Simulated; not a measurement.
# AgI: the cost of one run

Program: an electronic-structure code. PAW datasets, plane waves. (Simulation; spin polarisation is off.)

## (1) The structure to begin with

The unstrained cell was relaxed with r2SCAN; in each strained cell the atoms were relaxed again with r2SCAN. Names of k-points are those of the unstrained zone, where strain can split equivalent points. First state: -0.5 % equal strain in all directions.

The symmetry is F-43m (No. 216, cubic); conventional cell a = 6.544 Å, 35.03 Å³ an atom. Near Ag stand 4 I at 2.83 Å; near I stand 4 Ag at 2.83 Å.

The structure in full:

```cif
data_structure
_symmetry_space_group_name_H-M 'F-43m'
_symmetry_Int_Tables_number 216
_cell_length_a 6.5443
_cell_length_b 6.5443
_cell_length_c 6.5443
_cell_angle_alpha 90.000
_cell_angle_beta 90.000
_cell_angle_gamma 90.000
_cell_volume 280.27
loop_
_atom_site_label
_atom_site_type_symbol
_atom_site_symmetry_multiplicity
_atom_site_Wyckoff_symbol
_atom_site_fract_x
_atom_site_fract_y
_atom_site_fract_z
_atom_site_occupancy
Ag1 Ag 4 a 0.00000 0.00000 0.00000 1
I1 I 4 d 0.25000 0.25000 0.75000 1
```

From earlier runs on the unstrained cell: PBE 1.34 eV, r2SCAN 1.82 eV, HSE06 2.51 eV; a = 6.577 Å.

## (2) -0.5 % equal strain in all directions: PBE

Input file input.yaml:

```yaml
crystal:
  lattice:
    - [0.0, 3.2721320249, 3.2721320249]
    - [3.2721320249, 0.0, 3.2721320249]
    - [3.2721320249, 3.2721320249, 0.0]
  atoms:
    - { symbol: Ag, position: [0.0, 0.0, 0.0] }
    - { symbol: I, position: [0.25, 0.25, 0.25] }
kpoints:
  mp_grid: { grid: [6, 6, 6] }
  band_path:
    path:
      - [0.0, 0.0, 0.0]
      - [-0.5, -0.5, 0.0]
      - [-0.375, -0.375, 0.25]
      - [-0.375, 0.0, 0.375]
      - [0.0, 0.0, 0.5]
      - [-0.5, -0.25, 0.25]
    npoints: 1
hamiltonian:
  xc: pbe
scf:
  occupations: { method: fermi_dirac, width: 0.02 }
  n_extra_bands: 4
output:
  forces: true
  stress: true
  eigenvalues: true
```

Started as:

```
> dft run input.yaml --threads 2 --pin off --max-ram 2211MiB --backend cpu --events-out ev --progress --plain --runs-dir out
```

Q: Estimate wall time and peak memory on 2 threads of Arm Neoverse N1, shared host.

About 3.6 s, with a peak of 0.4 GiB.
